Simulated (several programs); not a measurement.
What each method gives for PbTe (honeycomb monolayer)

PbTe (honeycomb monolayer), relaxed with r2SCAN in the unnamed code, was computed with several methods. The sheet's in-plane cell has a = 4.288 Å, b = 4.288 Å (γ = 120.0°), and its outermost atoms lie 1.68 Å apart along the normal. Pb has 3 Te at 2.99 Å; Te has 3 Pb at 2.99 Å. All values are calculated for a non-magnetic cell, which may be hypothetical.

```
CELL_PARAMETERS angstrom
4.28777 0.00000 0.00000
-2.14388 3.71332 0.00000
0.00000 0.00000 27.15819
ATOMIC_POSITIONS crystal
Pb 0.33333 0.66667 0.27105
Te 0.66667 0.33333 0.33282
```
Two periodic directions, a and b.

Gaps and times are for a single point on this cell. Times are rough, from shared hosts (AMD EPYC 7R13 Processor; AMD EPYC 7R43 64-Core Processor; NVIDIA H100 80GB HBM3), and each method has its own mesh and cell size. PM6 (MOPAC), PM7 (MOPAC), GFN1-xTB (tblite), GFN2-xTB (tblite) treat a cluster of cells at its zone centre, which samples few k points: where these miss a band edge, the gap comes out too large for that reason alone. Gaps from k meshes are read at a limited set of points (mesh, symmetry points, PBE's band edges), so each method's own least gap may be somewhat smaller. xTB and the PM methods were fitted mostly to molecules, and can miss a solid's gap by electronvolts. Minimal bases can be far off for gaps. Times of the plane-wave ladder aren't listed, since it ran on unlike processors and cards. GLLB-SC's gap includes the derivative discontinuity. d marks a direct gap, i an indirect one (no mark: not told apart), a dash a value that wasn't computed or didn't pass its checks.

```csv
method,kind,gap (eV),atoms computed,processor time
PM7 (MOPAC),semi-empirical,6.59,cluster,–
PM6 (MOPAC),semi-empirical,4.96,cluster,–
GFN1-xTB (tblite),tight binding,3.73,cluster,–
GFN2-xTB (tblite),tight binding,3.45,cluster,–
light PBE (260 eV and a coarse mesh),light plane-wave,1.64 d,2,4.6 s
PBE/single zeta (GPAW),small basis,1.75 i,2,–
LDA,semilocal,1.57 d,2,–
PBE,semilocal,1.66 d,2,–
PBE+SOC,semilocal,1.14 d,2,–
r2SCAN,semilocal,2.05 d,2,–
r2SCANh,hybrid,2.47 d,2,–
r2SCAN0,hybrid,3.12 d,2,–
GLLB-SC (GPAW),model potential,2.90,2,–
HSE06,hybrid,2.26 d,2,–
PBE0,hybrid,2.88 d,2,–
HSE06+SOC,hybrid,1.66 d,2,–
```

Against HSE06 (2.26 eV) and with closed or daggered gaps left aside, the nearest gap at the points sampled is that of r2SCAN (-0.21 eV) and the farthest that of PM7 (MOPAC) (+4.33 eV). HSE06 is only a yardstick of convenience, and nearness to it can be luck.

Only the rows marked +SOC include spin-orbit coupling.
